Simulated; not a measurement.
**Electric field gradients in TlF**

```
Tl F
1.0
     4.45990    0.00000    0.00000
    -2.22995    3.86239    0.00000
     0.00000    0.00000    6.76911
Tl F
2 2
Direct
  0.33333 0.66667 0.99319
  0.66667 0.33333 0.49319
  0.33333 0.66667 0.38281
  0.66667 0.33333 0.88281
```

Atoms are numbered in the order listed.

The cell was built from the wurtzite type and relaxed in the same program, and has space group P6_3mc; it needn't be a known or the stable phase.

Levels of theory: DFT, PBE, all-electron PAW with datasets made for the crystal, scalar-relativistic; DFT, PBE, PAW with the program's default frozen-core files, scalar-relativistic.

For the crystal-made all-electron datasets (AE datasets): a Γ-centred 10×10×6 k mesh, Fermi–Dirac smearing of 0.08 eV, cutoff 240 eV (chosen by the program for this cell), no spin polarisation. PAW takes a cutoff of 420 eV at this cell. The runs share mesh, smearing and spin set-up.

Spin–orbit coupling is left out, which moves gradients at and beside heavy atoms by some per cent and at worst by a factor of two.

Vzz is the principal value of largest size of the traceless field-gradient tensor, in 10²¹ V/m², and η = (Vxx − Vyy)/Vzz with |Vzz| ≥ |Vyy| ≥ |Vxx|.

```tsv
site	site symmetry	Vzz (η), AE datasets	Vzz (η), PAW
Tl1	3m.	-0.09 (η = 0.00)	-0.09 (η = 0.00)
F3	3m.	0.14 (η = 0.00)	0.14 (η = 0.00)
```

The Cartesian tensor at F3 from AE datasets, in 10²¹ V/m²:

```
-0.07  0.00  0.00
 0.00 -0.07  0.00
 0.00  0.00  0.14
```

Timing: of two timed runs behind this (inputs of 4 atoms), the shorter needed 41 s of wall time and the longer 54 s, on one thread (processor not recorded). The program was a development build.
